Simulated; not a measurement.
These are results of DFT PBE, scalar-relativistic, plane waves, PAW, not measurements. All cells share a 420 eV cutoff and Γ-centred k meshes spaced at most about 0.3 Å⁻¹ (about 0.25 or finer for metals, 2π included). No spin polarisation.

These are static total energies at zero pressure.

Compare these two cells of Si2Bi2S, each relaxed at this level.

A.

```yaml
crystal:
  lattice:
    - [4.22704, 0.00000, 0.00000]
    - [-2.11352, 3.66072, 0.00000]
    - [0.00000, 0.00000, 10.17302]
  atoms:
    - { symbol: Si, position: [0.00000, 0.00000, 0.20891] }
    - { symbol: Si, position: [0.00000, 0.00000, 0.79109] }
    - { symbol: Bi, position: [0.33333, 0.66667, 0.66993] }
    - { symbol: Bi, position: [0.66667, 0.33333, 0.33006] }
    - { symbol: S, position: [0.00000, 0.00000, 0.00000] }
```

B.

```yaml
crystal:
  lattice:
    - [3.34704, 0.00000, 0.00000]
    - [-1.67352, 2.89862, 0.00000]
    - [0.00000, 0.00000, 14.06636]
  atoms:
    - { symbol: Si, position: [0.00000, 0.00000, 0.35067] }
    - { symbol: Si, position: [0.00000, 0.00000, 0.64933] }
    - { symbol: Bi, position: [0.00000, 0.00000, 0.11174] }
    - { symbol: Bi, position: [0.00000, 0.00000, 0.88826] }
    - { symbol: S, position: [0.00000, 0.00000, 0.50000] }
```

Task: Which is lower in energy, and by how much?

Result: A is lower, by 0.33 eV/atom. A has space group P-3m1 (No. 164), 31.5 Å³/atom and no gap on its mesh; B has space group P6/mmm (No. 191), 27.3 Å³/atom and no gap. Counting S or Si atoms around Bi (for each partner element, those within 1.25 times its shortest distance or 1.15 times the sum of covalent radii, where it is the nearest in units of that sum or under 1.3; the shortest distance is added where it exceeds 1.18 times the sum of covalent radii), A has Bi 3 and B has Bi 1 from 3.4 Å. Even the lower one lies +0.21 eV/atom against the reference forms of the elements (uncorrected), so neither is stable at this level. In A, around Si lie 1 S at 2.13 Å and 3 Bi at 2.73 Å; Bi has 3 Si at 2.73 Å; around S lie 2 Si at 2.13 Å. In B, Si has 1 S at 2.10 Å, 6 Si at 3.35 Å and 1 Bi at 3.36 Å; around Bi lie 1 Bi at 3.14 Å, 6 Bi at 3.35 Å and 1 Si at 3.36 Å; S is surrounded by 2 Si at 2.10 Å. Both come from invented guesses. The lowest form computed isn't among them: it has space group P-3m1 (No. 164), 23.6 Å³/atom and lies 38 meV/atom below the best shown.

Weakly bound directions are ill-defined at this level, which has no dispersion term (P-3m1), and this can change margins and order among such cells. Spin–orbit coupling, which can matter for Bi, is left out. Cells relaxed within their symmetry can be saddle points. Some structure types and database cells were kept out of the candidates from the start, so a known form may be missing.
